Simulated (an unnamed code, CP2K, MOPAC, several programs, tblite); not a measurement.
**What each method gives for CaBr₂ (2H-MoS2 type)**

CaBr₂ in the 2H-MoS2-type structure, relaxed with r2SCAN+rVV10 in the unnamed code, was computed with several methods. Space group P6_3/mmc (No. 194), hexagonal; conventional cell a = 4.046 Å, c = 13.388 Å, 31.64 Å³ an atom. Around Ca lie 6 Br at 2.92 Å; around Br lie 3 Ca at 2.92 Å. The calculation is spin-unpolarised, and the structure need not be a phase that has been made.

```xyz
6
Lattice="4.0463 0.0000 0.0000 -2.0232 3.5042 0.0000 0.0000 0.0000 13.3878" Properties=species:S:1:pos:R:3 pbc="T T T"
Ca    0.0000    2.3362    3.3469
Ca    2.0232    1.1681   10.0408
Br    2.0232    1.1681    5.0984
Br    2.0232    1.1681    1.5955
Br    0.0000    2.3362   11.7923
Br    0.0000    2.3362    8.2894
```

Gaps and times are for a single point on this cell; volume and bulk modulus come from each method's own relaxation or energy curve at fixed shape, which is too stiff where a cell has free coordinates or axes. Times are rough, from shared hosts (Arm Neoverse V2), and each method has its own mesh and cell size. A double dagger marks a value from a curve with shape and coordinates held. PM6 (MOPAC), PM7 (MOPAC), GFN1-xTB (tblite), GFN2-xTB (tblite) treat a cluster of cells at its zone centre, which samples few k points: where these miss a band edge, the gap comes out too large for that reason alone. Gaps from k meshes are read at a limited set of points (mesh, symmetry points, PBE's band edges), so each method's own least gap may be somewhat smaller. xTB and the PM methods were fitted mostly to molecules, and can miss a solid's gap by electronvolts. Minimal bases can be far off for gaps. Curves at held shape can't give the bulk modulus of a layered or molecular crystal, so none is listed. d marks a direct gap, i an indirect one (no mark: not told apart), a dash a value that wasn't computed or didn't pass its checks.

| method | kind | gap (eV) | own volume (Å³/atom) | bulk modulus (GPa) | atoms computed | processor time |
| --- | --- | --- | --- | --- | --- | --- |
| light PBE (260 eV, its own mesh) | light plane-wave | 3.66 i | – | – | 6 | 2.7 s |
| GFN1-xTB (tblite) | tight binding | 2.19 | 29.94‡ | – | 54 | – |
| GFN2-xTB (tblite) | tight binding | 5.76 | – | – | 54 | – |
| PM6 (MOPAC) | semi-empirical | 7.55 | – | – | 54 | – |
| PM7 (MOPAC) | semi-empirical | 7.09 | 31.03‡ | – | 54 | – |
| PBE/SZV (CP2K) | small basis | 2.25 d | – | – | 6 | – |
| PBE | semilocal | 3.64 i | – | – | 6 | 11 s |
| PBE/DZVP (CP2K) | small basis | 3.60 i | 33.32‡ | – | 6 | – |
| r2SCAN | semilocal | 4.08 i | – | – | 6 | 27 s |

Against r2SCAN (4.08 eV) the nearest gap at the points sampled is that of light PBE (260 eV, its own mesh) (-0.42 eV) and the farthest that of PM6 (MOPAC) (+3.47 eV). r2SCAN is only a yardstick of convenience: semilocal gaps usually lie below measured ones, which GLLB-SC and hybrids aim to mend.

Runs without a result: GLLB-SC (GPAW) (single point).

The runs are scalar-relativistic, without spin-orbit coupling.
